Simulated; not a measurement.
Molecular dynamics on a 2×2×1 supercell (16 atoms) of LaLuN2 (ordering on rocksalt), relaxed with r2SCAN. Forces come from PBE: a Nosé-Hoover thermostat at fixed volume, 200 K, steps of 1.5 fs. Classical nuclei, no spin polarisation; a few dozen steps show the first response, not equilibrium. The structure comes from a prototype and may be hypothetical.

```yaml
crystal:
  lattice:
    - [7.1522227621, 0.0, 0.0]
    - [0.0, 7.1522227621, 0.0]
    - [0.0, 0.0, 5.0542413982]
  atoms:
    - { symbol: La, position: [0.0, 0.0, 0.0] }
    - { symbol: "N", position: [0.0, 0.0, 0.5] }
    - { symbol: Lu, position: [0.25, 0.25, 0.5] }
    - { symbol: "N", position: [0.25, 0.25, 0.0] }
    - { symbol: La, position: [0.0, 0.5, 0.0] }
    - { symbol: "N", position: [0.0, 0.5, 0.5] }
    - { symbol: Lu, position: [0.25, 0.75, 0.5] }
    - { symbol: "N", position: [0.25, 0.75, 0.0] }
    - { symbol: La, position: [0.5, 0.0, 0.0] }
    - { symbol: "N", position: [0.5, 0.0, 0.5] }
    - { symbol: Lu, position: [0.75, 0.25, 0.5] }
    - { symbol: "N", position: [0.75, 0.25, 0.0] }
    - { symbol: La, position: [0.5, 0.5, 0.0] }
    - { symbol: "N", position: [0.5, 0.5, 0.5] }
    - { symbol: Lu, position: [0.75, 0.75, 0.5] }
    - { symbol: "N", position: [0.75, 0.75, 0.0] }
kpoints:
  mp_grid: { grid: [2, 2, 4] }
hamiltonian:
  xc: pbe
scf:
  occupations: { method: fermi_dirac, width: 0.02 }
md:
  ensemble: nvt_nose_hoover
  temperature: 200
  timestep: 1.5
  n_steps: 20
  initial_velocities: maxwell_boltzmann
  seed: 996
```

Command: `dft run input.yaml --threads 4 --pin off --max-ram 3686MiB --backend cpu --events-out ev --progress --plain --runs-dir out`.

**Question.** It ran on 4 threads of Intel(R) Xeon(R) Processor @ 2.50GHz (Skylake/Cascade Lake) (shared host), load about 0.9 per core. About how long did it take, and what peak of host memory did it reach?

**Answer.** About 4.1 min, with a peak of 1.2 GiB.

**Question.** How do temperature and energy develop?

**Answer.** The temperature starts at 200 K, is lowest at step 13 (149 K, 19.5 fs) and ends at 196 K. By the last step the atoms have moved 0.10 Å in the root mean square, the drift of the whole cell taken out, 0.21 Å at most.
```
step  t (fs)  T (K)  free energy F from step 0 (meV/atom)  kinetic energy (meV/atom)  largest force (eV/Å)
   0       0    200                                   0.0                       24.2                  0.00
   1     1.5    199                                   0.1                       24.2                  0.09
   2       3    197                                   0.3                       23.9                  0.18
   3     4.5    194                                   0.8                       23.5                  0.26
   4       6    189                                   1.3                       22.9                  0.35
   5     7.5    184                                   2.0                       22.3                  0.42
   6       9    178                                   2.7                       21.6                  0.49
   7    10.5    172                                   3.4                       20.8                  0.55
   8      12    166                                   4.2                       20.1                  0.60
   9    13.5    160                                   4.9                       19.4                  0.64
  10      15    155                                   5.5                       18.8                  0.70
  11    16.5    152                                   5.9                       18.4                  0.75
  12      18    150                                   6.2                       18.1                  0.81
  13    19.5    149                                   6.2                       18.1                  0.86
  14      21    150                                   6.1                       18.2                  0.91
  15    22.5    154                                   5.7                       18.6                  0.95
  16      24    159                                   5.1                       19.3                  0.99
  17    25.5    166                                   4.3                       20.1                  1.03
  18      27    175                                   3.3                       21.1                  1.07
  19    28.5    185                                   2.1                       22.4                  1.10
  20      30    196                                   0.7                       23.7                  1.12
```

Positions (Å) and forces (eV/Å) at step 20:
```
La  -0.023   0.020   0.020     0.109  -0.215  -0.470
N   -0.104  -0.038   2.472    -0.100   0.311   0.164
Lu   1.814   1.803   2.484     0.221  -0.143   0.734
N    1.833   1.809  -0.050    -0.173  -0.342  -0.207
La  -0.016   3.544   0.018    -0.121   0.452  -0.304
N   -0.102   3.560   2.531     0.147  -0.413  -0.317
Lu   1.818   5.334   2.546    -0.198   0.536   0.431
N    1.696   5.458  -0.085     0.203  -0.464  -0.338
La   3.594  -0.049   0.010     0.061   0.419  -0.323
N    3.565  -0.071   2.486    -0.487   0.130   0.024
Lu   5.382   1.812   2.559    -0.133  -0.055   0.448
N    5.261   1.823  -0.121     0.233   0.070  -0.326
La   3.524   3.610   0.030     0.651  -0.205  -0.383
N    3.499   3.632   2.532    -0.557  -0.344  -0.257
Lu   5.381   5.376   2.503     0.206  -0.091   1.101
N    5.397   5.294  -0.226    -0.061   0.355   0.022
```
